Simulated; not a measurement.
input.yaml

```yaml
crystal:
  lattice:
    - [2.8910946025, 0.0, 0.0]
    - [-1.4455473012, 2.5037613705, 0.0]
    - [0.0, 0.0, 4.8507964676]
  atoms:
    - { symbol: Au, position: [0.3333333333, 0.6666666667, 0.25] }
    - { symbol: Au, position: [0.6666666667, 0.3333333333, 0.75] }
hamiltonian:
  xc: r2scan
  pseudopotentials:
    kind: paw
    paw:
      Au: "pseudopotentials/Au.paw"
basis:
  ecutwfc: 500
  fft_grid_basis: typed
kpoints:
  mp_grid: { grid: [20, 20, 11], shift: [0, 0, 0] }
magnetization:
  spin_polarized: false
scf:
  occupations: { method: fermi_dirac, width: 0.1 }
output:
  write_density: true
  write_potential: true
  elf: true
  volumetric_format: npy
```

and its output:

```
Engine: dft, x86_64-unknown-linux-gnu
Pseudopotentials: kind: paw
Pseudopotential: Au, paw, valence charge 19, recommended cutoff 500 eV (meta_gga) 
Functional definition: r2SCAN
  parameter k0 = 0.174
  parameter k1 = 0.065
  parameter a1 = 4.9479
  exchange = r2scan_x(k0 = k0, k1 = k1, a1 = a1)
  correlation = r2scan_c
Crystal: 2 atoms, lattice volume = 35.113 Å³
Basis set: ecut = 500 eV, 881 PW (Γ), exchange–correlation on 96×96×144 points (64 copies of the dense FFT grid, shifted against one another)
Bands: 23, of which v1, the nominal top of the filled ones, is band 19 counted from 1 (18 counted from 0)
Symmetry: 24 space group operations
Space group: P63/mmc (ITA 194), of the structure as read, at distance tolerance 3.3e-5 Å
k-points: 264 of 4400
Non-local potential: Au, projectors of the file, l = 0: 3, l = 1: 2, l = 2: 2, l = 3: 1
PAW form: soft (Blöchl's): semilocal exchange-correlation on the pseudo side does not see the compensation charge
PAW frozen core: Au, regenerated for the run's functional (the file was generated under x = pbe(κ = 0.804, μ = 0.2195149727645171), c = pbe(β = 0.06672455060314922))
PAW one-centre angular grid: Au, 590 points (default); XC on 160 Gauss nodes
Initial density: superposition of atomic densities (neutral atoms: chi_scale 0, normalization atom), corrected by the library's trained network
Initial wavefunctions: pseudopotential atomic-orbital guess
Functional: x = r2scan, c = r2scan; τ floored in thin density (d = 2e-4 eV/Å³)
SCF iter   1: F=—  HF=-26327.026417 eV  |F-HF|=—  |Δ(HF+E_count)|=         —  Δρ=1.49e-2  dr2=8.03e-2  dr2_τ=5.83e-3  ethr=1.77e-3  ⟨swp⟩=4.8  Hψ=23006  notcnv=0
SCF iter   2: F=—  HF=-26327.009754 eV  |F-HF|=—  |Δ(HF+E_count)|=   1.67e-2  Δρ=5.97e-3  dr2=1.18e-2  dr2_τ=2.14e-3  ethr=2.11e-4  ⟨swp⟩=2.0  Hψ=10085  notcnv=0
SCF iter   3: F=—  HF=-26327.010390 eV  |F-HF|=—  |Δ(HF+E_count)|=   6.37e-4  Δρ=2.15e-3  dr2=1.28e-3  dr2_τ=5.72e-5  ethr=3.10e-5  ⟨swp⟩=2.1  Hψ=8373  notcnv=0
SCF iter   4: F=—  HF=-26327.010806 eV  |F-HF|=—  |Δ(HF+E_count)|=   4.16e-4  Δρ=6.27e-4  dr2=9.17e-5  dr2_τ=7.86e-6  ethr=3.37e-6  ⟨swp⟩=2.0  Hψ=11088  notcnv=0
SCF iter   5: F=—  HF=-26327.010840 eV  |F-HF|=—  |Δ(HF+E_count)|=   3.41e-5  Δρ=1.86e-4  dr2=1.44e-5  dr2_τ=7.34e-7  ethr=2.41e-7  ⟨swp⟩=2.3  Hψ=9948  notcnv=0
SCF iter   6: F=—  HF=-26327.010841 eV  |F-HF|=—  |Δ(HF+E_count)|=   2.64e-7  Δρ=3.61e-5  dr2=4.59e-7  dr2_τ=1.13e-8  ethr=3.79e-8  ⟨swp⟩=2.0  Hψ=8867  notcnv=0
SCF iter   7: F=-26327.010841 eV  HF=-26327.010841 eV  |F-HF|=1.31e-8  |Δ(HF+E_count)|=   1.63e-7  Δρ=8.78e-6  dr2=2.76e-8  dr2_τ=3.13e-9  ethr=2.63e-10  ⟨swp⟩=4.1  Hψ=19220  notcnv=0
SCF 1 converged in 7 iterations: F = -26327.010841 eV  dr2 = 2.76e-8
SCF converged after 7 iterations
Free energy (F): -26327.010841 eV
Harris-Foulkes:  -26327.010841 eV  (|F-HF|=1.31e-8)
Internal energy: -26326.990595 eV  (E = F + TS)
E sigma→0 (E₀):  -26327.000718 eV
Entropy (-TS):   -0.020245 eV (-10.123 meV/atom)
Fermi energy:    19.699189 eV
--- Per-component energies (eV) ---
  E_band       = -478.065007
  E_kinetic    = 1210.648800
  E_local      = -3510.858895  (includes V_loc(G=0)·N_el)
  E_nonlocal   = 151.992482
  E_hartree    = 1496.130397
  E_xc         = -435.915512
  E_vxc        = -613.074362  (∫ρ·V_xc dr)
  E_paw        = -19462.628091  (= ΣΔE_a)
  E_vpaw       = -750.875646  (= ΣTr[D̂ρ^β])
  E_aug_tail   = 0.001412  (compensation charges beyond the density's cutoff)
  E_vtau       = 41.831860  (kinetic-family band-sum trace: ∫τ·v_τ [+ j·A + Jᵃ·Aᵃ] dr)
  E_ewald      = -5776.008542
  E_core_change = -0.352647  (= ΣΔE_core)
  E_smearing   = -0.020245  (= −TS)
  E_closure    = 0.000000  (closes the sum)
  Σ components = -26327.010841   (vs F -26327.010841, Δ=0.00e0)
--- Band table (eV; the first three rows and the last of 264) ---
  k-point 0: bands = ["-87.8499", "-87.8403", "-38.8127", "-38.6498", "-38.6498", "-38.6228", "-38.6228", "-38.6227", "9.9185", "12.2709", "14.7102", "14.9826", "14.9826", "15.2841", "15.2841", "15.9486", "15.9486", "17.2927", "17.2927", "18.8468", "22.3091", "34.9709", "36.0446"]
  k-point 1: bands = ["-87.8497", "-87.8405", "-38.8089", "-38.6493", "-38.6493", "-38.6266", "-38.6234", "-38.6234", "9.9881", "12.2707", "14.6947", "14.9652", "14.9652", "15.2638", "15.2638", "16.0008", "16.0008", "17.2825", "17.2825", "18.3149", "22.9719", "34.7778", "36.1916"]
  k-point 2: bands = ["-87.8492", "-87.8411", "-38.7978", "-38.6477", "-38.6477", "-38.6379", "-38.6250", "-38.6250", "10.1928", "12.2613", "14.6541", "14.9285", "14.9285", "15.2081", "15.2081", "16.1393", "16.1393", "17.2483", "17.2483", "17.3006", "24.3841", "34.4045", "36.2709"]
  k-point 263: bands = ["-87.8356", "-87.8355", "-38.7918", "-38.7906", "-38.7606", "-38.7538", "-38.6675", "-38.6662", "13.6144", "13.6560", "14.2590", "14.3846", "14.9795", "15.0246", "15.8054", "15.9230", "17.3437", "17.3840", "23.4924", "23.9820", "24.2885", "24.8480", "26.3815"]
```

Launched by

```sh
dft run input.yaml --threads 1 --pin off --max-ram 3584MiB --backend cpu --events-out ev --progress --plain --runs-dir out
```

On 1 thread of Intel(R) Xeon(R) Platinum 8259CL CPU @ 2.50GHz (Skylake/Cascade Lake) (shared host) this took about 30 s of wall time and 30 s of CPU time.
